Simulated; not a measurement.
**Charge transition levels of Ni started on a Si site in α-quartz SiO2**

Supercell of 72 atoms (a = 9.902 Å, b = 9.902 Å, c = 10.886 Å, α = 90.00°, β = 90.00°, γ = 120.00°), the single k point (¼, ¼, ¼) without its symmetry partners, the program with PAW and plane waves, without spin–orbit coupling. Each charge state was relaxed with PBEsol; other functionals are single points on PBEsol atoms; where several starts ran, each row takes the lowest. The valence top and gap of the host come from its small cell on a dense mesh, with the band extrema sought between the mesh points, lined up by the mean potential. Energies hold the monopole and alignment terms (assumed dielectric constant 4.5) and put the Fermi level at the host's valence top.

PBEsol (host gap 5.72 eV):

```
charge  energy less that of q = +1 (eV)  moment (μB)  nearest atoms to the placed atom or the middle of the vacant sites (Å)
    +1                            0.000          3.0                                          O 1.74, O 1.74, O 1.75, O 1.75
     0                            0.108          2.0                                          O 1.75, O 1.75, O 1.76, O 1.76
    −1                            1.842          3.0                                          O 1.81, O 1.81, O 1.82, O 1.82
    −2                            6.459          2.0                                          O 1.89, O 1.89, O 1.92, O 1.92
```

Task: Where do the PBEsol transition levels lie? A level (q/q′) is [E(q′) − E(q)]/(q − q′).

Result: Among the charges computed, from the valence top: (+1/0) at 0.11 eV; (0/−1) at 1.73 eV; (−1/−2) at 4.62 eV.

Task: With a host gap of 7.67 eV, estimate where HSE06 puts the levels of the charges 0, −1, −2.

Result: Among the charges computed, from the valence top: (0/−1) at 1.66 eV; (−1/−2) at 5.31 eV.

HSE06 (host gap 7.67 eV):

```tsv
charge	energy less that of q = 0 (eV)	moment (μB)	nearest atoms to the placed atom or the middle of the vacant sites (Å)
0	0.000	2.0	O 1.75, O 1.75, O 1.76, O 1.76
−1	1.662	3.0	O 1.81, O 1.81, O 1.82, O 1.82
−2	6.976	2.0	O 1.89, O 1.89, O 1.92, O 1.92
```

Task: By HSE06 the formation energies against the elements at the valence top are 9.38 eV (q = 0), 11.05 eV (q = −1), 16.35 eV (q = −2). Which of these states is stable with the Fermi level 5.75 eV above the valence top?

Result: E(q) + q·E_F gives 9.38 eV (q = 0), 5.30 eV (q = −1), 4.85 eV (q = −2), so q = −2 (charges beyond the list could lie lower).

A level within a few tenths of an eV of an edge may be shallow, or near the edge only because that functional's gap is too small. A cell of this size at one k point can't place a shallow carrier.

Nickel on the silicon site acts as a deep acceptor that can take up two electrons. The moments of the neutral, −1 and −2 states fit formal Ni(IV), Ni(III) and Ni(II) with a filled e shell and two, three and four t2 electrons. These t2 orbitals are Ni–O antibonding, so the nearest Ni–O distances lengthen with each added electron. The −1 state has a half-filled t2 shell; the next electron must pair, losing exchange energy and adding repulsion, which helps explain the wide Fermi-level range of this charge state. HSE06 widens that range, mainly by raising (−1/−2), probably because exact exchange pushes filled and empty d states further apart.

The +1 state barely changes the Ni–O distances, which would suit a hole largely on oxygen, but its level lies too near the valence top to establish a donor state. The large formation energies refer to elemental silicon, so oxygen-rich conditions would make substitution less costly, and they don't show whether nickel prefers this site to an interstitial one.

Wall time of the runs, where recorded: PBEsol single point (5 runs), 2.1 to 27 s each on 7 to 8 threads, plus one NVIDIA GB300 GPU for 3 of the runs; PBEsol relaxation (4 runs, 72 atoms), 7.2 to 19 s each on one NVIDIA GB200 GPU, with 8 threads; HSE06 single point (8 runs), 3.9 s to 23 min each on 2 to 8 threads, plus one NVIDIA GB200 or GB300 GPU for 5 of the runs. They ran on 2 to 8 threads of Arm Neoverse V2 (where recorded), plus one NVIDIA GB200 or GB300 GPU for 12 of the runs. The times give a sense of scale, and aren't a controlled comparison. Some machines were shared with other jobs. The program was a development build.
